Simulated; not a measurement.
**Relaxing Li₄BiPb**

Theory: DFT PBE, scalar-relativistic, plane waves, PAW. Cutoff 420 eV, Γ-centred k mesh, Gaussian smearing, no spin polarisation in the final step.

The start puts Li₄BiPb on the scheelite structure type (I4_1/a, No. 88), with Bi in place of Ca, Pb in place of W, Li in place of O, at a guessed volume.

```
Li Bi Pb
1.0
    -3.01338    3.01338    6.53708
     3.01338   -3.01338    6.53708
     3.01338    3.01338   -6.53708
Li Bi Pb
8 2 2
Direct
  0.59420 0.48630 0.40930
  0.23630 0.32700 0.39210
  0.07700 0.18490 0.59070
  0.93490 0.84420 0.60790
  0.15580 0.76370 0.09070
  0.51370 0.92300 0.10790
  0.67300 0.06510 0.90930
  0.81510 0.40580 0.89210
  0.25000 0.75000 0.50000
  0.50000 0.50000 0.00000
  0.75000 0.25000 0.50000
  0.00000 0.00000 0.00000
```

Cell and atoms relax at zero pressure; the relaxation can't lower the symmetry of the start. After a coarse first stage the cell is made exact in the group found at 0.06 Å.

The zero of energy is the elements' standard structures at the same level; no fitted shifts are applied.

(1) Describe the relaxed structure.

(2) What are its volume, energy, density and gap?

Answers

(1) It ends in I4_1/amd (No. 141). Conventional cell: a = 5.562 Å, c = 17.267 Å. Li has 4 Li at 2.76–2.80 Å, 2 Pb at 2.92 Å and 2 Bi at 2.92 Å; Bi is coordinated by 8 Li at 2.92 Å; Pb has 8 Li at 2.92 Å.

```cif
data_structure
_symmetry_space_group_name_H-M 'I4_1/amd:1'
_symmetry_Int_Tables_number 141
_cell_length_a 5.5616
_cell_length_b 5.5616
_cell_length_c 17.2675
_cell_angle_alpha 90.000
_cell_angle_beta 90.000
_cell_angle_gamma 90.000
_cell_volume 534.11
loop_
_atom_site_label
_atom_site_type_symbol
_atom_site_symmetry_multiplicity
_atom_site_Wyckoff_symbol
_atom_site_fract_x
_atom_site_fract_y
_atom_site_fract_z
_atom_site_occupancy
Li1 Li 16 f 0.25000 0.25165 0.37500 1
Bi1 Bi 4 b 0.50000 0.00000 0.25000 1
Pb1 Pb 4 a 0.00000 0.50000 0.25000 1
```

(2) The volume per atom is 22.25 Å³, the density is 5.52 g/cm³ and the energy over the elements is -0.26 eV/atom. The gap on the 10×10×10 mesh is 0 eV (a metal).

The final run used a 10×10×10 mesh on its 12-atom cell and 0.10 eV smearing. The k mesh leaves about 4 meV/atom of noise in metals. Spin–orbit coupling is left out. A structure relaxed within its symmetry needn't be a true minimum.

Cost: 3 runs of about 2.7 core-minutes in all, on AMD EPYC 9R45 (Zen 5) (shared hosts).